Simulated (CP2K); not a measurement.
The system is CrN.

```
Cr N
1.0
     2.50869    0.00000    0.00000
     0.00000    2.50869    0.00000
     0.00000    0.00000    2.50869
Cr N
1 1
Direct
  0.50000 0.50000 0.50000
  0.00000 0.00000 0.00000
```

The cell was built by a generator and needn't be a form met in nature.

Base run:

```yaml
Program: CP2K 2026.2
Functional: revPBE
Potentials_or_basis: GTH_POTENTIALS Cr GTH-PBE-q14; POTENTIAL_UZH N GTH-PBE-q5; TZVP-MOLOPT-SR-GTH, TZVP-MOLOPT-PBE-GTH basis
Density_cutoff: 9184 eV
k_mesh: 11 × 11 × 11
Occupations: fermi-dirac, width 0.05 eV
Spin: collinear spin, ferromagnetic start
Starting_moments: "[3.0, 0.0] μB"
```

Its results: band gap on the k mesh none (metal or under the smearing width); pressure 5.8 GPa; net moment 0.97 μB per cell; site moments Cr +1.24; N -0.28 μB.

After a change of settings the same cell gave: band gap on the k mesh none (metal or under the smearing width); pressure 14.9 GPa; net moment 0.88 μB per cell; site moments Cr +1.12; N -0.24 μB. Which change was it?
A. functional from revPBE to BLYP
B. functional from revPBE to LDA
C. functional from revPBE to PBE
D. functional from revPBE to PW91

A.

Caveats: the potentials were made for another functional, which shifts forces and pressure; the basis of atomic orbitals isn't converged, which shifts pressures, moduli and gaps; a cell with one magnetic atom can't hold antiferromagnetic order, which such compounds often take.

Not every run made on this cell is shown here.

Timing: 6 timed runs behind this (inputs of 2 atoms) needed 2.8 to 6 min of wall time each (median 4.6 min), on one thread of Arm Neoverse V1. Launch command: `OMP_NUM_THREADS=1 cp2k.psmp -i crn_charges.inp -o crn_charges.out`. The hosts were shared with other jobs, which can slow a run.
